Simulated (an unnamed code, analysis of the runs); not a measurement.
# A homologous series of junctions, from (GeH2)2 chain bound directly to the metal, between Au (111) faces with adatoms

How fast does the conductance fall as the molecule grows?

Main program and level: unnamed code; DFT PBE, plane waves, PAW; relaxation of a junction, electrodes held but for their tips, in the first sound run; inputs show where later runs differ.

This is a report of a sequence of runs, with most program output left out.

## (1) The structure

The cell holds 80 atoms: 74 Au, 2 Ge and 4 H. Its edges and angles: a = 8.825 Å, b = 8.825 Å, c = 27.445 Å, α = 90.0°, β = 90.0°, γ = 60.0°. Electrodes: Au (111) 3x3 face with an adatom; the apex atoms were set 6.165 Å apart; the free molecule is [GeH3][GeH3]. Regions: lower lead, 37 atoms (37 Au); bridge, 6 atoms (2 Ge and 4 H); upper lead, 37 atoms (37 Au). The structure is stacked along c, and the current runs across the ab planes.

## (2) Relaxing the junction, 80 atoms, units 2

The bridge and the electrodes' tips relax, while 72 atoms stay at the lead's spacing, so that the ends still repeat as a lead.

Contents of input.yaml:

```yaml
crystal:
  lattice:
    - [8.8246926292, 0.0, 0.0]
    - [4.4123463146, 7.6424079975, 0.0]
    - [0.0, 0.0, 27.4446112099]
  atoms:
    - { symbol: Au, position: [0.722222222, 0.722222222, 0.0] }
    - { symbol: Au, position: [0.722222222, 0.055555556, 0.0] }
    - { symbol: Au, position: [0.722222222, 0.388888889, 0.0] }
    - { symbol: Au, position: [0.055555556, 0.722222222, 0.0] }
    - { symbol: Au, position: [0.055555556, 0.055555556, 0.0] }
    - { symbol: Au, position: [0.055555556, 0.388888889, 0.0] }
    - { symbol: Au, position: [0.388888889, 0.722222222, 0.0] }
    - { symbol: Au, position: [0.388888889, 0.055555556, 0.0] }
[... 68 atom lines left out ...]
    - { symbol: Au, position: [0.944444444, 0.277777778, 0.912486386] }
    - { symbol: Au, position: [0.277777778, 0.611111111, 0.912486386] }
    - { symbol: Au, position: [0.277777778, 0.944444444, 0.912486386] }
    - { symbol: Au, position: [0.277777778, 0.277777778, 0.912486386] }
kpoints:
  mp_grid: { grid: [2, 2, 1] }
scf:
  occupations: { method: fermi_dirac, width: 0.1 }
hamiltonian:
  xc: pbe
relax:
  constraints:
    - { sites: [0, 1, 2, 3, 4, 5, 6, 7, 8, 9, 10, 11, 12, 13, 14, 15, 16, 17, 18, 19, 20, 21, 22, 23, 24, 25, 26, 27, 28, 29, 30, 31, 32, 33, 34, 35, 44, 45, 46, 47, 48, 49, 50, 51, 52, 53, 54, 55, 56, 57, 58, 59, 60, 61, 62, 63, 64, 65, 66, 67, 68, 69, 70, 71, 72, 73, 74, 75, 76, 77, 78, 79] }
  f_tol: 0.05
  max_steps: 35
```

Run with:

```sh
dft run input.yaml --threads 16 --pin off --max-ram 61440MiB --backend cuda --events-out ev --progress --plain --runs-dir out --max-vram 78GiB
```

The job ended after 7 s (1 × NVIDIA GB200 with 16 threads of Arm Neoverse V2, shared host; peak memory 1.8 GiB).

Step by step:

```csv
step,energy less that of the first step (eV),largest force component (eV/Å)
1,0.0000,0.2573
2,-0.0142,0.1271
3,-0.0191,0.0427
```

The atoms that moved most (Å):

| atom | dx | dy | dz | length |
| --- | --- | --- | --- | --- |
| H43 | 0.048 | 0.020 | 0.011 | 0.053 |
| H40 | -0.048 | -0.020 | -0.011 | 0.053 |
| H41 | -0.048 | 0.019 | -0.010 | 0.053 |
| H42 | 0.048 | -0.019 | 0.010 | 0.053 |
| Au37 | -0.029 | -0.009 | 0.008 | 0.032 |
| Au44 | 0.029 | 0.009 | -0.008 | 0.032 |
| Ge39 | 0.024 | 0.001 | 0.005 | 0.025 |
| Ge38 | -0.024 | -0.001 | -0.005 | 0.025 |

Numbers from this step:

- energy at zero smearing: -981694.0449 eV

The largest force component on a free atom ends at 0.043 eV/Å, under the limit of 0.05. The apex atoms end 6.15 Å apart, and their nearest bridge atoms lie at 2.46 Å (Au–Ge) and 2.46 Å (Au–Ge).

## (3) Transmission between the leads, 80 atoms, units 2

This step: DFT PBE, plane waves, PAW; transmission of a junction between electrodes (unnamed code).

The cell is now read as a scatterer between two semi-infinite leads, named by two sites one period apart. The scattering states in its self-consistent potential are matched to the leads' states at each energy. A mesh across the current samples the surface zone of the faces.

Contents of input.yaml:

```yaml
crystal:
  lattice:
    - [8.8246926292, 0.0, 0.0]
    - [4.4123463146, 7.6424079975, 0.0]
    - [0.0, 0.0, 27.4446112099]
  atoms:
    - { symbol: Au, position: [0.722222222, 0.722222222, 2.1e-09] }
    - { symbol: Au, position: [0.722222222, 0.055555556, 2.1e-09] }
    - { symbol: Au, position: [0.722222222, 0.388888889, 2.1e-09] }
    - { symbol: Au, position: [0.055555556, 0.722222222, 2.1e-09] }
    - { symbol: Au, position: [0.055555556, 0.055555556, 2.1e-09] }
    - { symbol: Au, position: [0.055555556, 0.388888889, 2.1e-09] }
    - { symbol: Au, position: [0.388888889, 0.722222222, 2.1e-09] }
    - { symbol: Au, position: [0.388888889, 0.055555556, 2.1e-09] }
[... 68 atom lines left out ...]
    - { symbol: Au, position: [0.944444444, 0.277777778, 0.9124863881] }
    - { symbol: Au, position: [0.277777778, 0.611111111, 0.9124863881] }
    - { symbol: Au, position: [0.277777778, 0.944444444, 0.9124863881] }
    - { symbol: Au, position: [0.277777778, 0.277777778, 0.9124863881] }
kpoints:
  mp_grid: { grid: [4, 4, 1] }
scf:
  occupations: { method: fermi_dirac, width: 0.1 }
hamiltonian:
  xc: pbe
output:
  transmission: { leads: [[71, 0]], e_range: [-0.7, 0.7], de: 0.035, kmesh: [4, 4] }
  dos: { projected: true, e_range: [-5, 4] }
  write_potential: true
  write_density: true
  volumetric_format: npy
```

The job ended after 3.4 min (1 × NVIDIA GB200 with 16 threads; peak memory 17 GiB).

This step gave:

* energy at zero smearing: -981696.3803 eV
* transmission at the energy nearest the Fermi level, one spin: 0.5899
* step of the lead's Hamiltonian: 20.2 meV
* conductance of the junction: 0.5901 G₀
* conductance of the bulk lead, a 3×3 cell, mean over the mesh: 7.681 G₀
* channels of the bulk lead, one spin, mean over the mesh: 7.688

The transmission, one spin by energy, zero at the Fermi level:

energy (eV), transmission, one spin and a bar from the least value:
```
   -0.700      0.924 ##############################
   -0.665      0.902 #############################
   -0.595      0.866 ###########################
   -0.560      0.847 ##########################
   -0.490      0.806 ########################
   -0.455      0.785 #######################
   -0.420      0.767 ######################
   -0.350      0.730 ####################
   -0.315      0.714 ###################
   -0.280      0.700 ##################
   -0.210      0.685 #################
   -0.175      0.715 ###################
   -0.105      0.630 ##############
   -0.070      0.616 ##############
   -0.035      0.603 #############
    0.000      0.590 ############
    0.035      0.577 ############
    0.070      0.562 ###########
    0.105      0.549 ##########
    0.175      0.515 ########
    0.210      0.460 #####
    0.280      0.492 #######
    0.315      0.526 #########
    0.350      0.650 ################
    0.420      0.409 ###
    0.455      0.364 
    0.490      0.356 
    0.560      0.454 #####
    0.595      0.628 ##############
    0.630      0.640 ###############
    0.665      0.520 #########
    0.700      0.444 #####
```

Table of open channels of the lead, one spin by energy, zero at the Fermi level:

energy (eV), open channels of the lead, one spin and a bar from the least value:
```
   -0.700       5.69 
   -0.665       5.81 ##
   -0.630       5.81 ##
   -0.595       5.81 ##
   -0.560       5.81 ##
   -0.525       5.81 ##
   -0.490       5.81 ##
   -0.420       6.56 #############
   -0.385       6.56 #############
   -0.350       6.56 #############
   -0.315       7.31 ########################
   -0.280       7.69 ##############################
   -0.245       7.69 ##############################
   -0.210       7.69 ##############################
   -0.175       7.69 ##############################
   -0.140       7.69 ##############################
   -0.105       7.69 ##############################
   -0.070       7.69 ##############################
   -0.035       7.69 ##############################
    0.000       7.69 ##############################
    0.035       7.69 ##############################
    0.070       7.69 ##############################
    0.105       7.69 ##############################
    0.140       7.69 ##############################
    0.175       7.69 ##############################
    0.210       7.31 ########################
    0.245       7.31 ########################
    0.280       7.31 ########################
    0.315       7.31 ########################
    0.350       7.31 ########################
    0.385       7.31 ########################
    0.420       7.31 ########################
    0.490       7.31 ########################
    0.525       7.31 ########################
    0.560       7.31 ########################
    0.595       7.31 ########################
    0.630       7.31 ########################
    0.665       7.31 ########################
    0.700       7.31 ########################
```

The planar mean of the electrostatic potential energy, less the Fermi level oscillates, so the rows of the table below give means over windows of 2.5 Å about each position, cut where the curve ends. Its maxima inside the range that stand out by 2 % of the span (Å: eV): 1.3: 0.780, 3.6: 0.920, 6.1: 0.601, 8.7: 3.29, 10.6: 4.66, 12.4: 3.41, 14.4: 4.66, 16.3: 3.28, 19.0: 0.966, 21.4: 0.937, 23.9: 0.908, 26.3: 0.855. Its minima: 2.3: -15.9, 4.9: -16.2, 7.1: -16.0, 9.3: 2.81, 11.9: 2.50, 13.2: 2.49, 15.7: 2.81, 17.7: -15.7, 20.3: -16.2, 22.6: -16.1, 25.0: -16.2.

The planar mean of the electrostatic potential energy, less the Fermi level by z; means over each step:

```
z (Å)  planar mean of the electrostatic potential energy, less the Fermi level (eV)
 1.25                                                                         -8.14
 3.75                                                                         -8.11
 6.25                                                                         -8.03
 8.75                                                                         0.216
11.25                                                                          3.64
13.75                                                                          3.64
16.25                                                                         0.472
18.75                                                                         -7.97
21.25                                                                         -8.09
23.75                                                                         -8.14
26.25                                                                         -7.50
```

By hand: the program gives 6.7790 × 10^13 S/m² over the cell's cross-section of 67.44 Å² = 6.744 × 10^-19 m², so one cell conducts 4.572 × 10^-5 S. Divided by G0 = 2e²/h = 7.748 × 10^-5 S this is 0.590 G0, a resistance of 21.9 kΩ.

The conductance is 0.590 G₀. The value hangs on where a semilocal functional puts the molecule's levels, which is known only roughly. The lead's Hamiltonian steps by 20.2 meV, which the program lets pass, though it counts in the error estimate. The largest term of the program's error estimate is 27 %, from the k-mesh.

## (4) Conductance and thermopower from T(E), 80 atoms

This step: Landauer integrals over the computed T(E), interpolated linearly between its energies (analysis of the runs above).

Conductance and thermopower are moments of T(E) over the thermal window; sliding the window along E stands for a gate that leaves T(E) rigid.

This step gave:

- conductance at 300 K, interpolated from T(E): 0.5899 G₀
- thermopower at 300 K: 4.919 μV/K
- Lorenz number over L0: 0.9996

T(E) held rigid; rough near sharp steps of T(E). Conductance at 300 K against shift of the leads' level:

```csv
shift of the leads' level (eV),conductance at 300 K (G₀)
-0.350,0.732
-0.300,0.711
-0.250,0.696
-0.200,0.688
-0.150,0.666
-0.100,0.634
-0.050,0.610
0.000,0.590
0.050,0.570
0.100,0.549
0.150,0.523
0.200,0.494
0.250,0.492
0.300,0.529
0.350,0.571
```

T(E) held rigid; rough near sharp steps of T(E). The thermopower at 300 K by shift of the leads' level:

| shift of the leads' level (eV) | thermopower at 300 K (μV/K) |
| --- | --- |
| -0.350 | 4.66 |
| -0.300 | 3.77 |
| -0.250 | 2.41 |
| -0.200 | 2.77 |
| -0.150 | 6.41 |
| -0.100 | 6.43 |
| -0.050 | 5.21 |
| 0.000 | 4.92 |
| 0.050 | 5.26 |
| 0.100 | 6.18 |
| 0.150 | 7.65 |
| 0.200 | 5.07 |
| 0.250 | -5.08 |
| 0.300 | -11.3 |
| 0.350 | 0.403 |

The two levels move by half the bias each and T(E) is held rigid. Table of current from the zero-bias T(E) by bias:

| bias (V) | current from the zero-bias T(E) (μA) |
| --- | --- |
| 0.000 | 0 |
| 0.100 | 4.57 |
| 0.200 | 9.15 |
| 0.300 | 13.7 |
| 0.400 | 18.3 |
| 0.500 | 22.9 |
| 0.600 | 27.6 |
| 0.700 | 32.5 |
| 0.800 | 37.6 |

By hand, Mott's formula: S = −(π²k²T/3e) d ln T/dE, and π²k²T/3e = 7.33 μV/K × eV at 300 K. The computed T is 0.616 at -0.070 eV and 0.562 at +0.070 eV, so d ln T/dE ≈ -0.648 per eV and S ≈ 4.75 μV/K, against 4.92 from the integrals.

The thermopower is 4.92 μV/K. The Lorenz ratio is 1.00, where the Wiedemann-Franz law gives 1. These values rest on a semilocal level alignment and on the mesh across the current. Moving the level by up to 0.1 eV either way gives 4.9 to 6.4 μV/K.

## (5) Relaxing the junction, 83 atoms, units 3

This step: DFT PBE, plane waves, PAW; relaxation of a junction, electrodes held but for their tips (unnamed code).

System of this step: (GeH2)3 chain bound directly to the metal, between Au (111) faces with adatoms. The cell holds 83 atoms: 74 Au, 3 Ge and 6 H. Its edges and angles: a = 8.825 Å, b = 8.825 Å, c = 29.222 Å, α = 90.0°, β = 90.0°, γ = 60.0°. Electrodes: Au (111) 3x3 face with an adatom; the apex atoms were set 7.942 Å apart; the free molecule is [GeH3][GeH2][GeH3]. Regions: lower lead, 37 atoms (37 Au); bridge, 9 atoms (3 Ge and 6 H); upper lead, 37 atoms (37 Au). The structure is stacked along c, and the current runs across the ab planes.

Contents of input.yaml:

```yaml
crystal:
  lattice:
    - [8.8246926292, 0.0, 0.0]
    - [4.4123463146, 7.6424079975, 0.0]
    - [0.0, 0.0, 29.2215760681]
  atoms:
    - { symbol: Au, position: [0.722222222, 0.722222222, 0.0] }
    - { symbol: Au, position: [0.722222222, 0.055555556, 0.0] }
    - { symbol: Au, position: [0.722222222, 0.388888889, 0.0] }
    - { symbol: Au, position: [0.055555556, 0.722222222, 0.0] }
    - { symbol: Au, position: [0.055555556, 0.055555556, 0.0] }
    - { symbol: Au, position: [0.055555556, 0.388888889, 0.0] }
    - { symbol: Au, position: [0.388888889, 0.722222222, 0.0] }
    - { symbol: Au, position: [0.388888889, 0.055555556, 0.0] }
[... 71 atom lines left out ...]
    - { symbol: Au, position: [0.944444444, 0.277777778, 0.917808091] }
    - { symbol: Au, position: [0.277777778, 0.611111111, 0.917808091] }
    - { symbol: Au, position: [0.277777778, 0.944444444, 0.917808091] }
    - { symbol: Au, position: [0.277777778, 0.277777778, 0.917808091] }
kpoints:
  mp_grid: { grid: [2, 2, 1] }
scf:
  occupations: { method: fermi_dirac, width: 0.1 }
hamiltonian:
  xc: pbe
relax:
  constraints:
    - { sites: [0, 1, 2, 3, 4, 5, 6, 7, 8, 9, 10, 11, 12, 13, 14, 15, 16, 17, 18, 19, 20, 21, 22, 23, 24, 25, 26, 27, 28, 29, 30, 31, 32, 33, 34, 35, 47, 48, 49, 50, 51, 52, 53, 54, 55, 56, 57, 58, 59, 60, 61, 62, 63, 64, 65, 66, 67, 68, 69, 70, 71, 72, 73, 74, 75, 76, 77, 78, 79, 80, 81, 82] }
  f_tol: 0.05
  max_steps: 35
```

Wall time 12 s (1 × NVIDIA GB200 with 16 threads); peak memory 1.8 GiB; 29 s of CPU time.

The steps of the relaxation:

```
step  energy less that of the first step (eV)  largest force component (eV/Å)
   1                                   0.0000                          0.7088
   2                                  -0.0425                          0.1051
   3                                  -0.0495                          0.0474
   4                                  -0.0534                          0.0319
   5                                  -0.0577                          0.0488
   6                                  -0.0607                          0.0362
```

The atoms that moved most (Å):

| atom | dx | dy | dz | length |
| --- | --- | --- | --- | --- |
| Ge39 | 0.341 | 0.000 | 0.000 | 0.341 |
| H43 | 0.338 | -0.011 | 0.007 | 0.339 |
| H44 | 0.338 | 0.011 | -0.007 | 0.339 |
| H45 | 0.168 | 0.005 | -0.174 | 0.242 |
| H42 | 0.168 | -0.005 | 0.174 | 0.242 |
| H46 | 0.141 | -0.032 | -0.191 | 0.240 |
| H41 | 0.141 | 0.032 | 0.191 | 0.240 |
| Ge40 | 0.171 | -0.004 | -0.065 | 0.183 |

The largest force component on a free atom ends at 0.036 eV/Å, under the limit of 0.05. The apex atoms end 7.97 Å apart, and their nearest bridge atoms lie at 2.44 Å (Au–Ge) and 2.44 Å (Au–Ge).

## (6) Transmission, 83 atoms, units 3

This step: DFT PBE, plane waves, PAW; transmission of a junction between electrodes (unnamed code).

The transmission is computed for this geometry in the same way.

Contents of input.yaml:

```yaml
crystal:
  lattice:
    - [8.8246926292, 0.0, 0.0]
    - [4.4123463146, 7.6424079975, 0.0]
    - [0.0, 0.0, 29.2215760681]
  atoms:
    - { symbol: Au, position: [0.722222222, 0.722222222, 1.0e-08] }
    - { symbol: Au, position: [0.722222222, 0.055555556, 1.0e-08] }
    - { symbol: Au, position: [0.722222222, 0.388888889, 1.0e-08] }
    - { symbol: Au, position: [0.055555556, 0.722222222, 1.0e-08] }
    - { symbol: Au, position: [0.0555555555, 0.055555556, 1.0e-08] }
    - { symbol: Au, position: [0.0555555555, 0.388888889, 1.0e-08] }
    - { symbol: Au, position: [0.388888889, 0.722222222, 1.0e-08] }
    - { symbol: Au, position: [0.3888888885, 0.055555556, 1.0e-08] }
[... 71 atom lines left out ...]
    - { symbol: Au, position: [0.944444444, 0.277777778, 0.917808101] }
    - { symbol: Au, position: [0.277777778, 0.611111111, 0.917808101] }
    - { symbol: Au, position: [0.277777778, 0.944444444, 0.917808101] }
    - { symbol: Au, position: [0.277777778, 0.277777778, 0.917808101] }
kpoints:
  mp_grid: { grid: [4, 4, 1] }
scf:
  occupations: { method: fermi_dirac, width: 0.1 }
hamiltonian:
  xc: pbe
output:
  transmission: { leads: [[74, 0]], e_range: [-0.7, 0.7], de: 0.035, kmesh: [4, 4] }
  dos: { projected: true, e_range: [-5, 4] }
  write_potential: true
  write_density: true
  volumetric_format: npy
```

The job ended after 3.5 min (1 × NVIDIA GB200 with 16 threads; peak memory 17 GiB; 26 min of CPU time).

The transmission, one spin by energy, zero at the Fermi level:

```csv
energy (eV),"transmission, one spin"
-0.700,0.922
-0.665,0.897
-0.595,0.854
-0.560,0.831
-0.490,0.783
-0.455,0.757
-0.420,0.733
-0.350,0.685
-0.315,0.663
-0.280,0.646
-0.210,0.615
-0.175,0.629
-0.105,0.576
-0.070,0.553
-0.035,0.535
0.000,0.519
0.035,0.504
0.070,0.494
0.105,0.475
0.175,0.443
0.210,0.400
0.280,0.414
0.315,0.444
0.350,0.550
0.385,0.652
0.420,0.413
0.455,0.349
0.490,0.345
0.560,0.510
0.595,0.616
0.665,0.421
0.700,0.356
```

The conductance is 0.520 G₀. The conductance is 0.88 times that of the last run that gave one. The lead's Hamiltonian steps by 22.7 meV, which the program lets pass, though it counts in the error estimate. The largest term of the program's error estimate is 17 %, from the k-mesh.

## (7) Landauer integrals, 83 atoms

This step: Landauer integrals over the computed T(E), interpolated linearly between its energies (analysis of the runs above).

The thermopower is 6.53 μV/K. The Lorenz ratio is 1.01, where the Wiedemann-Franz law gives 1. These values rest on a semilocal level alignment and on the mesh across the current. Moving the level by up to 0.1 eV either way gives 6.2 to 8.3 μV/K.

[end of part 1 of 2]

[Logs are printed without paths, hosts, clocks, repeated set-up lines and the standing remarks that a program may print on its own settings, such as how far it seeks lower states.]

[Hosts, paths, dates, database ids (printed as entryN), source tags and the programs' standing remarks are cut or masked in the printed files.]
